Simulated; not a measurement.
# AlNi (element-swapped structure): how the settings move a single-point run

How sensitive is a single-point run of AlNi (element-swapped structure) to its settings? A reference run comes first, then three runs with altered input.

Computed with an electronic-structure code (reference: DFT r2SCAN, plane waves, PAW, scalar-relativistic, no spin polarisation, unless a step's input says otherwise).

1 further run of the same task is left out (it didn't finish).

### 1 Starting point

Symmetry: P6/mmm, No. 191, hexagonal system. Conventional cell: a = 4.692 Å, b = 4.692 Å, c = 3.970 Å, α = 90.00°, β = 90.00°, γ = 120.00°. Around Ni (site symmetry mmm) lie 6 Al at 2.35 to 2.40 Å and 4 Ni at 2.35 Å. Al (site symmetry -6m2) is surrounded by 6 Ni at 2.40 Å and 3 Al at 2.71 Å. Al (site symmetry 6/mmm) has 6 Ni at 2.35 Å as nearest neighbours.

As a file:

```cif
data_structure
_symmetry_space_group_name_H-M 'P 1'
_symmetry_Int_Tables_number 1
_cell_length_a 4.6925
_cell_length_b 4.6925
_cell_length_c 3.9696
_cell_angle_alpha 90.000
_cell_angle_beta 90.000
_cell_angle_gamma 120.000
_cell_volume 75.70
loop_
_atom_site_label
_atom_site_type_symbol
_atom_site_fract_x
_atom_site_fract_y
_atom_site_fract_z
_atom_site_occupancy
Ni1 Ni 0.50000 0.00000 0.00000 1
Ni2 Ni 0.50000 0.50000 0.00000 1
Ni3 Ni 0.00000 0.50000 0.00000 1
Al1 Al 0.33330 0.66670 0.50000 1
Al2 Al 0.66660 0.33330 0.50000 1
Al3 Al 0.00000 0.00000 0.00000 1
```

### 2 Baseline

Contents of input.yaml:

```yaml
crystal:
  lattice:
    - [4.69245, 0.0, 0.0]
    - [-2.346225, 4.063784, 0.0]
    - [0.0, 0.0, 3.969581]
  atoms:
    - { symbol: Ni, position: [0.5, 0.0, 0.0] }
    - { symbol: Ni, position: [0.5, 0.5, 0.0] }
    - { symbol: Ni, position: [0.0, 0.5, 0.0] }
    - { symbol: Al, position: [0.3333, 0.6667, 0.5] }
    - { symbol: Al, position: [0.6666, 0.3333, 0.5] }
    - { symbol: Al, position: [0.0, 0.0, 0.0] }
  symmetry: { tolerance: 0.0003 }
kpoints:
  mp_grid: { grid: [5, 5, 5], shift: [0, 0, 0] }
magnetization:
  spin_polarized: false
scf:
  occupations: { method: fermi_dirac }
hamiltonian:
  pseudopotentials: { kind: paw }
  xc: r2scan
basis:
  ecutwfc: 500
output:
  forces: true
  stress: true
  eigenvalues: true
  write_density: true
  write_potential: true
  elf: true
  volumetric_format: npy
```

Command:

```console
> dft run input.yaml --threads 1 --pin off --max-ram 2560MiB --backend cpu --events-out ev --progress --plain --runs-dir out
```

Log, shortened:

```text
Warning: the atoms were moved onto the symmetric positions of the space group found under crystal.symmetry.tolerance 3.0e-4 (fractional; no operation is sought that the atoms, as they stand in a round, miss by more than twice it, and no atom is moved by as much as it), and the run uses [...]
Warning: RAYON_NUM_THREADS=1 ignored (pool sized by the plan → 1); use --threads N
[...]
Pseudopotentials: kind: paw
Pseudopotential: Ni, paw, valence charge 18, recommended cutoff 500 eV (meta_gga), Ni.paw
Pseudopotential: Al, paw, valence charge 3, recommended cutoff 500 eV (meta_gga), Al.paw
Functional definition: r2SCAN
[...]
Crystal: 6 atoms, lattice volume = 75.696 Å³
Basis set: ecut = 500 eV, 1941 PW (Γ), exchange–correlation on 144×144×120 points (64 copies of the dense FFT grid, shifted against one another)
Bands: 38, of which v1, the nominal top of the filled ones, is band 32 counted from 1 (31 counted from 0)
Symmetry: 24 space group operations
Space group: P6/mmm (ITA 191), of the structure as read, at distance tolerance 1.3e-3 Å
k-points: 15 of 125
[...]
SCF iter   1: F=—  HF=-19159.641119 eV  |F-HF|=—  |Δ(HF+E_count)|=         —  Δρ=1.52e-2  dr2=1.34e-1  dr2_τ=1.95e-1  ethr=1.77e-3  ⟨swp⟩=7.3  Hψ=2510  notcnv=0
[...]
SCF iter   9: F=-19159.824415 eV  HF=-19159.824415 eV  |F-HF|=2.04e-8  |Δ(HF+E_count)|=   5.74e-7  Δρ=1.03e-5  dr2=4.65e-8  dr2_τ=1.34e-9  ethr=1.59e-10  ⟨swp⟩=9.8  Hψ=4517  notcnv=0
[...]
SCF converged after 9 iterations
Free energy (F): -19159.824415 eV
[...]
E sigma→0 (E₀):  -19159.785943 eV
Entropy (-TS):   -0.076945 eV (-12.824 meV/atom)
Fermi energy:    12.594483 eV
[...]
--- Forces (eV/Å), atoms counted from 1 ---
  atom   1  Ni    -0.00000000    -0.00000000     0.00000000
  atom   2  Ni    -0.00000000     0.00000000     0.00000000
  atom   3  Ni    -0.00000000     0.00000000     0.00000000
  atom   4  Al    -0.00000000     0.00000000     0.00000000
  atom   5  Al    -0.00000000    -0.00000000     0.00000000
  atom   6  Al    -0.00000000    -0.00000000     0.00000000
[...]
--- Stress (GPa, compression-positive) ---
       21.084328       0.000000       0.000000
        0.000000      21.084328       0.000000
        0.000000       0.000000       6.026807
  P = ⅓ Tr σ = 16.0652 GPa (160.652 kbar)
--- Band table (eV; the first three rows and the last of 15) ---
[...]
```

Wall time 9 s (1 thread of Arm Neoverse V2, shared host); peak memory 0.51 GiB.

### 3 Variant: lower_state_search standard

input.yaml, as its differences from that of step 2:

```diff
@@ -19,2 +19,3 @@
   occupations: { method: fermi_dirac }
+  lower_state_search: standard
 hamiltonian:
@@ -28,5 +29 @@
   eigenvalues: true
-  write_density: true
-  write_potential: true
-  elf: true
-  volumetric_format: npy
```

Command:

```console
> dft run input.yaml --threads 1 --pin off --max-ram 2560MiB --backend cpu --events-out ev --progress --plain --runs-dir out
```

Log, shortened:

```text
Warning: the atoms were moved onto the symmetric positions of the space group found under crystal.symmetry.tolerance 3.0e-4 (fractional; no operation is sought that the atoms, as they stand in a round, miss by more than twice it, and no atom is moved by as much as it), and the run uses [...]
Warning: RAYON_NUM_THREADS=1 ignored (pool sized by the plan → 1); use --threads N
[...]
Pseudopotentials: kind: paw
Pseudopotential: Ni, paw, valence charge 18, recommended cutoff 500 eV (meta_gga), Ni.paw
Pseudopotential: Al, paw, valence charge 3, recommended cutoff 500 eV (meta_gga), Al.paw
Functional definition: r2SCAN
[...]
Crystal: 6 atoms, lattice volume = 75.696 Å³
Basis set: ecut = 500 eV, 1941 PW (Γ), exchange–correlation on 144×144×120 points (64 copies of the dense FFT grid, shifted against one another)
Bands: 38, of which v1, the nominal top of the filled ones, is band 32 counted from 1 (31 counted from 0)
Symmetry: 24 space group operations
Space group: P6/mmm (ITA 191), of the structure as read, at distance tolerance 1.3e-3 Å
k-points: 15 of 125
[...]
SCF iter   1: F=-19159.733970 eV  HF=-19159.641119 eV  |F-HF|=9.29e-2  |Δ(HF+E_count)|=         —  Δρ=1.52e-2  dr2=1.34e-1  dr2_τ=1.95e-1  ethr=1.77e-3  ⟨swp⟩=7.3  Hψ=2570  notcnv=0
[...]
SCF iter   9: F=-19159.824415 eV  HF=-19159.824415 eV  |F-HF|=2.04e-8  |Δ(HF+E_count)|=   5.74e-7  Δρ=1.03e-5  dr2=4.66e-8  dr2_τ=1.34e-9  ethr=1.59e-10  ⟨swp⟩=5.7  Hψ=2852  notcnv=0
[...]
SCF converged after 9 iterations
Free energy (F): -19159.824415 eV
[...]
E sigma→0 (E₀):  -19159.785943 eV
Entropy (-TS):   -0.076945 eV (-12.824 meV/atom)
Fermi energy:    12.594483 eV
[...]
--- Forces (eV/Å), atoms counted from 1 ---
  atom   1  Ni     0.00000000     0.00000000     0.00000000
  atom   2  Ni     0.00000000     0.00000000     0.00000000
  atom   3  Ni     0.00000000     0.00000000     0.00000000
  atom   4  Al    -0.00000000     0.00000000     0.00000000
  atom   5  Al    -0.00000000    -0.00000000     0.00000000
  atom   6  Al     0.00000000    -0.00000000     0.00000000
[...]
--- Stress (GPa, compression-positive) ---
       21.084323       0.000000       0.000000
        0.000000      21.084323       0.000000
        0.000000       0.000000       6.026801
  P = ⅓ Tr σ = 16.0651 GPa (160.651 kbar)
--- Band table (eV; the first three rows and the last of 15) ---
[...]
```

Run time: 8.3 s. Hardware: 1 thread of Arm Neoverse V2, shared host; peak memory 0.51 GiB.

The changed input (search for lower states) leaves the energy the same to the digits printed.

### 4 Variant: mp_grid.grid [3, 3, 3], mixing.algorithm msr1, mixing.beta 0.9, mixing.ndim 8, xc rpbe

input.yaml, as its differences from that of step 2:

```diff
@@ -14,3 +14,3 @@
 kpoints:
-  mp_grid: { grid: [5, 5, 5], shift: [0, 0, 0] }
+  mp_grid: { grid: [3, 3, 3], shift: [0, 0, 0] }
 magnetization:
@@ -19,5 +19,6 @@
   occupations: { method: fermi_dirac }
+  mixing: { algorithm: msr1, beta: 0.9, ndim: 8 }
 hamiltonian:
   pseudopotentials: { kind: paw }
-  xc: r2scan
+  xc: rpbe
 basis:
```

Command:

```console
> dft run input.yaml --threads 1 --pin off --max-ram 2560MiB --backend cpu --events-out ev --progress --plain --runs-dir out
```

Log, shortened:

```text
Warning: the atoms were moved onto the symmetric positions of the space group found under crystal.symmetry.tolerance 3.0e-4 (fractional; no operation is sought that the atoms, as they stand in a round, miss by more than twice it, and no atom is moved by as much as it), and the run uses [...]
Warning: RAYON_NUM_THREADS=1 ignored (pool sized by the plan → 1); use --threads N
[...]
Pseudopotentials: kind: paw
Pseudopotential: Ni, paw, valence charge 18, recommended cutoff 420 eV (normal), Ni.paw
Pseudopotential: Al, paw, valence charge 3, recommended cutoff 420 eV (normal), Al.paw
Functional definition: RPBE
[...]
Crystal: 6 atoms, lattice volume = 75.696 Å³
Basis set: ecut = 500 eV, 1941 PW (Γ), exchange–correlation on 72×72×60 points (8 copies of the dense FFT grid, shifted against one another)
Bands: 38, of which v1, the nominal top of the filled ones, is band 32 counted from 1 (31 counted from 0)
Symmetry: 24 space group operations
Space group: P6/mmm (ITA 191), of the structure as read, at distance tolerance 1.3e-3 Å
k-points: 6 of 27
[...]
SCF iter   1: F=—  HF=-19157.573924 eV  |F-HF|=—  |Δ(HF+E_count)|=         —  Δρ=1.39e-2  dr2=1.08e-1  ethr=1.77e-3  ⟨swp⟩=7.0  Hψ=976  notcnv=0  defer=1
[...]
SCF iter   9: F=-19157.552192 eV  HF=-19157.552192 eV  |F-HF|=3.82e-8  |Δ(HF+E_count)|=   3.79e-8  Δρ=1.13e-5  dr2=9.85e-8  ethr=1.59e-10  ⟨swp⟩=9.8  Hψ=1730  notcnv=0
[...]
SCF converged after 9 iterations
Free energy (F): -19157.552192 eV
[...]
E sigma→0 (E₀):  -19157.503499 eV
Entropy (-TS):   -0.097387 eV (-16.231 meV/atom)
Fermi energy:    12.896450 eV
[...]
--- Forces (eV/Å), atoms counted from 1 ---
  atom   1  Ni     0.00000000    -0.00000000     0.00000000
  atom   2  Ni    -0.00000000    -0.00000000     0.00000000
  atom   3  Ni    -0.00000000     0.00000000     0.00000000
  atom   4  Al     0.00000000    -0.00000000     0.00000000
  atom   5  Al    -0.00000000     0.00000000     0.00000000
  atom   6  Al     0.00000000     0.00000000     0.00000000
[...]
--- Stress (GPa, compression-positive) ---
       30.653809       0.000000       0.000000
        0.000000      30.653809       0.000000
        0.000000       0.000000      13.508856
  P = ⅓ Tr σ = 24.9388 GPa (249.388 kbar)
--- Band table (eV; the first three rows and the last of 6) ---
[...]
```

Run time: 2.4 s. Hardware: 1 thread of Arm Neoverse V2, shared host; peak memory 0.32 GiB.

Total energies don't compare across a change of functional; the pressure goes from 16.1 to 24.9 GPa. The k-point mesh changed too. Cost: 2.4 s against 9 s.

### 5 Changed: lower_state_search light

input.yaml, as its differences from that of step 2:

```diff
@@ -19,2 +19,3 @@
   occupations: { method: fermi_dirac }
+  lower_state_search: light
 hamiltonian:
```

Command:

```console
> dft run input.yaml --threads 1 --pin off --max-ram 2560MiB --backend cpu --events-out ev --progress --plain --runs-dir out
```

Log, shortened:

```text
Warning: the atoms were moved onto the symmetric positions of the space group found under crystal.symmetry.tolerance 3.0e-4 (fractional; no operation is sought that the atoms, as they stand in a round, miss by more than twice it, and no atom is moved by as much as it), and the run uses [...]
Warning: RAYON_NUM_THREADS=1 ignored (pool sized by the plan → 1); use --threads N
[...]
Pseudopotentials: kind: paw
Pseudopotential: Ni, paw, valence charge 18, recommended cutoff 500 eV (meta_gga), Ni.paw
Pseudopotential: Al, paw, valence charge 3, recommended cutoff 500 eV (meta_gga), Al.paw
Functional definition: r2SCAN
[...]
Crystal: 6 atoms, lattice volume = 75.696 Å³
Basis set: ecut = 500 eV, 1941 PW (Γ), exchange–correlation on 144×144×120 points (64 copies of the dense FFT grid, shifted against one another)
Bands: 38, of which v1, the nominal top of the filled ones, is band 32 counted from 1 (31 counted from 0)
Symmetry: 24 space group operations
Space group: P6/mmm (ITA 191), of the structure as read, at distance tolerance 1.3e-3 Å
k-points: 15 of 125
[...]
SCF iter   1: F=—  HF=-19159.641119 eV  |F-HF|=—  |Δ(HF+E_count)|=         —  Δρ=1.52e-2  dr2=1.34e-1  dr2_τ=1.95e-1  ethr=1.77e-3  ⟨swp⟩=7.3  Hψ=2510  notcnv=0
[...]
SCF iter   9: F=-19159.824415 eV  HF=-19159.824415 eV  |F-HF|=2.04e-8  |Δ(HF+E_count)|=   5.74e-7  Δρ=1.03e-5  dr2=4.65e-8  dr2_τ=1.34e-9  ethr=1.59e-10  ⟨swp⟩=9.8  Hψ=4517  notcnv=0
[...]
SCF converged after 9 iterations
Free energy (F): -19159.824415 eV
[...]
E sigma→0 (E₀):  -19159.785943 eV
Entropy (-TS):   -0.076945 eV (-12.824 meV/atom)
Fermi energy:    12.594483 eV
[...]
--- Forces (eV/Å), atoms counted from 1 ---
  atom   1  Ni    -0.00000000    -0.00000000     0.00000000
  atom   2  Ni    -0.00000000     0.00000000     0.00000000
  atom   3  Ni    -0.00000000     0.00000000     0.00000000
  atom   4  Al    -0.00000000     0.00000000     0.00000000
  atom   5  Al    -0.00000000    -0.00000000     0.00000000
  atom   6  Al    -0.00000000    -0.00000000     0.00000000
[...]
--- Stress (GPa, compression-positive) ---
       21.084328       0.000000       0.000000
        0.000000      21.084328       0.000000
        0.000000       0.000000       6.026807
  P = ⅓ Tr σ = 16.0652 GPa (160.652 kbar)
--- Band table (eV; the first three rows and the last of 15) ---
[...]
```

It took 9 s on 1 thread of Arm Neoverse V2, shared host; peak memory 0.51 GiB.

The changed input (search for lower states) leaves the energy the same to the digits printed.

### 6 Comparison

```
                                                                                      run     ending   energy change  pressure (GPa)  gap (eV)  force (eV/Å)  cycles   time
                                                                                reference  converged               0            16.1      0.00          0.00       9    9 s
                                                           1: lower_state_search standard  converged    0.0 meV/atom            16.1      0.00          0.00       9  8.3 s
2: mp_grid.grid [3, 3, 3], mixing.algorithm msr1, mixing.beta 0.9, mixing.ndim 8, xc rpbe  converged  not comparable            24.9      0.00          0.00       9  2.4 s
                                                              3: lower_state_search light  converged    0.0 meV/atom            16.1      0.00          0.00       9    9 s
```

Times don't compare one to one where runs were asked for different outputs or read a saved state (see the inputs); cycles may leave out searches for a lower state.

Residual by cycle in the longest SCF loop of each run; runs are numbered as in the table. The quantity is the density residual dr2, in eV.

```
cycle  reference    run 1    run 2    run 3
    1      0.134    0.134    0.108    0.134
    2     0.0378   0.0378     0.37   0.0378
    3     0.0304   0.0304   0.0863   0.0304
    4    0.00385  0.00385  0.00337  0.00385
    5     4.2e-4   4.2e-4   2.4e-4   4.2e-4
    6     3.2e-4   3.2e-4   1.2e-4   3.2e-4
    7     5.6e-6   5.6e-6   5.9e-6   5.6e-6
    8     5.1e-6   5.1e-6   1.0e-6   5.1e-6
    9     4.6e-8   4.7e-8   9.9e-8   4.6e-8
```

**Reading.** Of the converged runs whose energies compare with the reference's, none moves it noticeably. The structure is not at rest: the sound run finds 16 GPa, so these are no properties of the relaxed crystal. 

The reference is no final answer either: it has no spin polarisation, so a magnetic state may lie lower; its mesh is coarse for a cell with so small a gap or none; the structure is made up and not relaxed.
